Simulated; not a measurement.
Method: DFT PBE, scalar-relativistic, plane waves, PAW. Cutoff 420 eV, Γ-centred meshes of about 0.25 Å⁻¹ or finer for metals and 0.3 Å⁻¹ for insulators (2π included), Gaussian smearing. No spin polarisation.

These relaxed cells of ZnCdS₂ all derive from the zinc-blende structure, more or less distorted, and differ in how Zn and Cd are arranged on its sites.

Cell 1.

```cif
data_structure
_symmetry_space_group_name_H-M 'I-42d'
_symmetry_Int_Tables_number 122
_cell_length_a 5.7055
_cell_length_b 5.7055
_cell_length_c 11.2452
_cell_angle_alpha 90.000
_cell_angle_beta 90.000
_cell_angle_gamma 90.000
_cell_volume 366.07
loop_
_atom_site_label
_atom_site_type_symbol
_atom_site_symmetry_multiplicity
_atom_site_Wyckoff_symbol
_atom_site_fract_x
_atom_site_fract_y
_atom_site_fract_z
_atom_site_occupancy
Zn1 Zn 4 a 0.00000 0.00000 0.00000 1
Cd1 Cd 4 b 0.50000 0.50000 0.00000 1
S1 S 8 d 0.75000 0.72062 0.37500 1
```

Cell 2.

```cif
data_structure
_symmetry_space_group_name_H-M 'P-4m2'
_symmetry_Int_Tables_number 115
_cell_length_a 3.9969
_cell_length_b 3.9969
_cell_length_c 5.7440
_cell_angle_alpha 90.000
_cell_angle_beta 90.000
_cell_angle_gamma 90.000
_cell_volume 91.76
loop_
_atom_site_label
_atom_site_type_symbol
_atom_site_symmetry_multiplicity
_atom_site_Wyckoff_symbol
_atom_site_fract_x
_atom_site_fract_y
_atom_site_fract_z
_atom_site_occupancy
Zn1 Zn 1 a 0.00000 0.00000 0.00000 1
Cd1 Cd 1 c 0.50000 0.50000 0.50000 1
S1 S 2 g 0.50000 0.00000 0.77510 1
```

Cell 3.

```cif
data_structure
_symmetry_space_group_name_H-M 'R3m:H'
_symmetry_Int_Tables_number 160
_cell_length_a 4.0072
_cell_length_b 4.0072
_cell_length_c 19.8474
_cell_angle_alpha 90.000
_cell_angle_beta 90.000
_cell_angle_gamma 120.000
_cell_volume 276.00
loop_
_atom_site_label
_atom_site_type_symbol
_atom_site_symmetry_multiplicity
_atom_site_Wyckoff_symbol
_atom_site_fract_x
_atom_site_fract_y
_atom_site_fract_z
_atom_site_occupancy
Zn1 Zn 3 a 0.66667 0.33333 0.33316 1
Cd1 Cd 3 a 0.33333 0.66667 0.16839 1
S1 S 3 a 0.00000 0.00000 0.11802 1
S2 S 3 a 0.33333 0.66667 0.29710 1
```

Problem. Rank the orderings by energy per atom.

Solution. Cell 1 (I-42d) is lowest; cell 2 (P-4m2) lies 10 meV/atom higher and cell 3 (R3m) lies 24 meV/atom higher. Cell 1, 22.9 Å³/atom, gap 1.42 eV on its mesh: Zn is surrounded by 4 S at 2.37 Å; Cd is surrounded by 4 S at 2.56 Å; around S lie 2 Zn at 2.37 Å and 2 Cd at 2.56 Å. Cell 2, 22.9 Å³/atom, gap 1.37 eV on its mesh: Zn has 4 S at 2.38 Å; Cd has 4 S at 2.55 Å; around S lie 2 Zn at 2.38 Å and 2 Cd at 2.55 Å. Cell 3, 23.0 Å³/atom, gap 1.27 eV on its mesh: around Zn lie 4 S at 2.35–2.42 Å; Cd is surrounded by 4 S at 2.52–2.55 Å; around S on its first site lie 1 Zn at 2.35 Å and 3 Cd at 2.52 Å; S on its second site is surrounded by 3 Zn at 2.42 Å and 1 Cd at 2.55 Å.

Kohn–Sham gaps at this level usually fall short of measured ones. Cells relaxed within their symmetry can be saddle points. Other orderings may lie lower. Some structure types and database cells were kept out of the candidates from the start, so a known form may be missing.

Time and hardware: 4 of the runs behind this (PBE cell relaxation; inputs of 4 to 16 atoms) took 2 to 6.3 min of wall time each, on 1 to 4 threads of AMD EPYC 7571. Launch command of the longest: `dft run input.yaml --threads 1 --pin off --max-ram 2560MiB --backend cpu --events-out ev --progress --plain --runs-dir out`. The hosts were shared, and the program was a development build.
